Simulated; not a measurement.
## Two states of GdHO

```xyz
6
Lattice="3.6112 0.0000 0.0000 0.0000 3.7191 0.0000 1.3770 0.0000 6.1719" Properties=species:S:1:pos:R:3 pbc="T T T"
O     0.9172    0.9298    1.4566
O     4.0710    2.7894    4.7153
H     0.7993    0.9298    2.4009
H     4.1889    2.7894    3.7710
Gd    2.2861    0.9298    5.0671
Gd    2.7021    2.7894    1.1048
```

The numbers come from plane-wave PAW DFT: PBE, with U = 4.04 eV and J = 0.48 eV on Gd f (all-electron-ortho-atomic projectors), 420 eV, 5×5×3 Γ-centred k points, fermi-dirac occupations (width 0.1 eV). Nothing was relaxed.

State A: Gd5 up, Gd6 up (collinear spin). State B: Gd5 down, Gd6 up (collinear spin).

Which state is lower, and how do they differ?

State B is lower by 10.1 meV an atom at zero smearing; in free energy at this smearing B lies -8.7 meV an atom from A.

```json
{"state": "A", "free energy (meV/atom)": "8.7", "largest moment in a small sphere (μB)": "6.99", "net moment (μB/cell)": "14.56", "gap on mesh (eV)": "metal", "pressure (GPa)": "1.3", "largest force (eV/Å)": "2.58"}
{"state": "B", "free energy (meV/atom)": "0.0", "largest moment in a small sphere (μB)": "7.02", "net moment (μB/cell)": "0.00", "gap on mesh (eV)": "metal", "pressure (GPa)": "0.9", "largest force (eV/Å)": "2.58"}
```

Origin: a known structure type with other elements, at an estimated volume, so it need not be a known compound. Caveats: another magnetic order, which this cell may not hold, can open a gap; the k mesh is coarse if the cell is a metal; atoms or cell far from equilibrium.

Timing: of two timed runs behind this (inputs of 6 atoms), the shorter took 97 s of wall time and the longer 2.6 min, on one thread (processor not recorded). The program was a development build.
